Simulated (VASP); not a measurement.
Here is a VASP 6.6.1 calculation.

INCAR

```
SYSTEM = SnTe
  PREC = Accurate
  ENCUT = 500
  EDIFF = 1E-6
  ISMEAR = 0
  SIGMA = 0.01
  LREAL = .FALSE.
  LASPH = .TRUE.
  NELM = 120
  ALGO = Normal
  ISIF = 2
  LWAVE = .FALSE.
  LCHARG = .FALSE.
  GGA = PE
  IVDW = 13
  NBANDS = 17
  GGA_COMPAT = .FALSE.
```

Contents of KPOINTS:

```
regular mesh
0
G
  6 6 6
  0 0 0
```

Contents of POSCAR:

```
SnTe
1.0
    0.0000000000      3.1508500000      3.1508500000
    3.1508500000      0.0000000000      3.1508500000
    3.1508500000      3.1508500000      0.0000000000
Sn Te
1 1
Direct
    0.0000000000      0.0000000000      0.0000000000
    0.5000000000      0.5000000000      0.5000000000
```

Potentials or basis: VASP PAW PBE potentials, release 64 (Sn_d, Te).

Launch:

```sh
$ cat potpaw_PBE.64/Sn_d/POTCAR potpaw_PBE.64/Te/POTCAR > POTCAR
$ mpirun -np 1 vasp_std > vasp.out
```

What does it give for the dispersion energy per atom?

-0.440 eV.

Estimate the band gap on the k mesh.

0.10 eV.

Predict the pressure.

0.0 GPa.

Caveat: semilocal functionals underestimate gaps, and a narrow one can read as zero; spin-orbit coupling is left out, which moves the levels of the heavy elements.

**What was measured.**

From a printed reference work, textbook, for a bulk crystal of SnTe at 300 K: band gap 0.18 eV (direct).

Measured gap of SnTe: 0.18 eV (direct; 300 K; a printed reference work, textbook). This calculation gives 0.10 eV (-0.08 eV). Spin-orbit coupling on Sn, Te is left out. The value is that of PBE+D4 on a finite k mesh, which can miss the band edges, without temperature or zero-point motion. Semilocal functionals fall short of measured gaps as a rule.

Run time: the PBE+D4 single point behind this (2 atoms in its input) took 9.7 s on one MPI rank of Intel Xeon 8481C. The host was shared with other jobs.
